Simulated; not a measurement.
**A strain series on TlI (CsCl type): epitaxial in the plane normal to [111]**

TlI built on the CsCl prototype, relaxed with r2SCAN in a plane-wave code, then strained (epitaxial in the plane normal to [111]; changes of length per length, axes as in the cell below) with the atoms relaxed again within the symmetry that is left. The symmetry is Pm-3m (No. 221, cubic); conventional cell a = 4.244 Å, 38.22 Å³ an atom. Tl has 8 I at 3.68 Å; I has 8 Tl at 3.68 Å. The values are computed, spin-unpolarised, and not measurements.

```yaml
crystal:
  lattice:
    - [4.24414, 0.00000, 0.00000]
    - [0.00000, 4.24414, 0.00000]
    - [0.00000, 0.00000, 4.24414]
  atoms:
    - { symbol: Tl, position: [0.00000, 0.00000, 0.00000] }
    - { symbol: I, position: [0.50000, 0.50000, 0.50000] }
```

Gaps are the least over each mesh (r2SCAN 6×6×6, HSE06 4×4×4 when unstrained) and the special points, which keep their unstrained names; stress is the change from the unstrained cell, compression positive.

```csv
strain (%),free normal strain (%),"gap, r2SCAN (eV)","gap, HSE06 (eV)","edges, HSE06","in-plane stress, r2SCAN (GPa)","energy rise, r2SCAN (meV/atom)"
-1.79,+2.32,1.897,2.195,"(0.154, 0.154, -0.208) → R",+0.48,2.1
-1.09,+1.36,1.964,2.264,"(0.161, 0.161, -0.193) → R",+0.29,0.8
-0.89,+1.10,1.984,2.285,"(0.161, 0.164, -0.188) → R",+0.23,0.5
0.0,0.00,2.070,2.373,"(0.169, 0.172, 0.172) → R",0.00,0.0
```

Spin-orbit coupling is left out; in compounds of Pb, Bi, Tl or Hg it can lower a gap by up to about 1 eV, split its edges or invert the bands.

Where an edge lies off the special points, it is a point of the mesh or the k point where a search put PBE's edge or least direct gap, reused for the other functionals, whose own edges may lie a little apart.

Coordinates of k points refer to the reciprocal vectors of the primitive cell of the runs.

The meshes of the hybrids are coarse, so their gaps aren't converged to the digits shown.

Time and hardware: 12 timed runs behind this (inputs of 2 atoms) needed 3.7 s to 2.9 min of wall time each (median 36 s), on 2 to 4 threads of Arm Neoverse N1 or Intel Xeon at 2.5 GHz (Skylake/Cascade Lake), where recorded. For example: r2SCAN single point (4 runs), 3.7 to 12 s each on 2 to 4 threads; PBE band structure, 8.7 s on 2 threads; r2SCAN relaxation, 36 s on 2 threads; PBE relaxation, 37 s on 2 threads; HSE06 single point (4 runs), 36 s to 2.9 min each on 2 to 4 threads. This isn't a like-for-like benchmark. Some hosts were shared, and the program was a development build.
